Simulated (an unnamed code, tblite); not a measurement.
Mg₃HgSe₄: GFN1-xTB, run from Python

These are simulated results from tblite 0.8.0, not measurements. The cell was built from a prototype and was relaxed with r2SCAN in plane waves (unnamed code). It may be hypothetical. All runs are without spin polarisation.

It is tetragonal, I-42m (No. 121); a = 6.002 Å, c = 12.004 Å in the conventional setting, 27.03 Å³ an atom. Mg has 4 Se at 2.57 Å; Se has 3 Mg at 2.57 Å and 1 Hg at 2.68 Å; Hg has 4 Se at 2.68 Å.

tblite solves periodic systems at the zone centre alone, so the script builds a cluster of 2×2×1 conventional cells (64 atoms), which folds in a coarse mesh of k points.

run.py reads:

```python
import json
from ase import Atoms
from ase.build import make_supercell
from ase.units import Bohr, GPa, Hartree
from tblite.interface import Calculator

atoms = Atoms(['Mg', 'Se', 'Mg', 'Se', 'Mg', 'Se', 'Hg', 'Se'],
              cell=[[-3.00119885, 3.00119885, 6.00203119], [3.00119885, -3.00119885, 6.00203119], [3.00119885, 3.00119885, -6.00203119]],
              scaled_positions=[[0.75, 0.25, 0.5], [0.129542964, 0.612913628, 0.0], [0.5, 0.5, 0.0], [0.870457036, 0.870457036, 0.483370664], [0.25, 0.75, 0.5], [0.612913628, 0.129542964, 0.0], [0.0, 0.0, 0.0], [0.387086372, 0.387086372, 0.516629336]],
              pbc=True)
cluster = make_supercell(atoms, [[0, 2, 2], [2, 0, 2], [1, 1, 0]])
calc = Calculator('GFN1-xTB', cluster.numbers, cluster.positions / Bohr, lattice=cluster.cell[:] / Bohr, periodic=cluster.pbc)
calc.set('temperature', 0.02 / Hartree)
calc.set('max-iter', 150)
res = calc.singlepoint()
levels = res.get('orbital-energies') * Hartree
nv = round(res.get('orbital-occupations').sum() / 2)
cells = len(cluster) // len(atoms)
out = {'energy_per_cell': res.get('energy') * Hartree / cells, 'homo': levels[nv - 1], 'lumo': levels[nv],
       'stress': (-res.get('virial') * Hartree / cluster.get_volume() / GPa).tolist(), 'charges': res.get('charges')[:len(atoms)].tolist(), 'electrons': 2 * nv / cells}
json.dump(out, open('results.json', 'w'))
for key, value in out.items():
    print(key, value)
```

Command: `python run.py`.

What it printed:

```
------------------------------------------------------------
  cycle        total energy    energy error   density error
------------------------------------------------------------
      1     -134.0271091315  -1.3371759E+02   7.0246868E-01
      2     -134.8957214989  -8.6861237E-01   3.0522981E-01
      3     -134.8929796878   2.7418111E-03   2.1591204E-01
      4     -135.0309817542  -1.3800207E-01   3.3924593E-02
      5     -135.0422334824  -1.1251728E-02   3.8971409E-03
      6     -135.0419845436   2.4893884E-04   5.3129572E-03
      7     -135.0422289660  -2.4442239E-04   1.1333799E-03
      8     -135.0422401858  -1.1219855E-05   6.4256763E-05
      9     -135.0422401503   3.5556695E-08   9.3495534E-05
     10     -135.0422401864  -3.6138459E-08   8.7075322E-05
     11     -135.0422402414  -5.4968126E-08   3.1052344E-05
     12     -135.0422402463  -4.9260507E-09   1.7083262E-05
------------------------------------------------------------

energy_per_cell -459.335816117224
homo -8.666106490328831
lumo -8.666106398809658
stress [[-1.6443929274194142, 2.246875944639708e-06, 4.019580439912464e-06], [2.24687594451081e-06, -1.6443929274194384, 4.019580440681039e-06], [4.019580439901979e-06, 4.0195804406477725e-06, -1.6835678405356056]]
charges [0.2838323121441584, -0.2152021939073882, 0.2835616023538542, -0.21520234913192873, 0.2838323121441563, -0.21520219390737313, 0.009579028242642229, -0.21519664139398417]
electrons 32.0
```

The cycle table is in hartree for the whole cluster, and the lines after it are in eV (the energy for one cell). The printed stress is in GPa and positive in compression, and the pressure is its mean diagonal.

GFN1-xTB gives no gap at the points read. On the same cell, plane-wave PBE (unnamed code, 6×6×6 k points and the special points) gives a gap of 1.56 eV and r2SCAN a gap of 2.04 eV; on shared hosts these took about 91 and 190 core-seconds on the 8-atom cell. Spin-orbit coupling, left out in all these runs, can cut or reorder the gap by tenths of an eV, up to about 1 eV with Pb or Bi. This method closes a gap that PBE finds, a failure in kind.

The same script was run on cells scaled at fixed shape and fractional coordinates:

```tsv
volume (Å³/atom)	energy (meV/atom)	pressure (GPa, positive in compression)	gap (eV)
23.79	20.6	4.42	0.00
25.41	-4.9	0.84	0.00
27.03	0.0	-1.66	0.00
28.65	26.3	-3.45	0.00
30.27	68.1	-4.75	0.00
```

A Birch-Murnaghan fit puts the minimum at 25.90 Å³/atom, 4.2 % below the given cell, with a bulk modulus of 42.7 GPa at fixed shape.

xTB was fitted mostly to molecules, and a small cluster samples few k points, so gaps, pressures and kinks along a curve can be far from a solid's.

Spin-orbit coupling is left out; in compounds of Pb, Bi, Tl or Hg it can lower a gap by up to about 1 eV, split its edges or invert the bands.
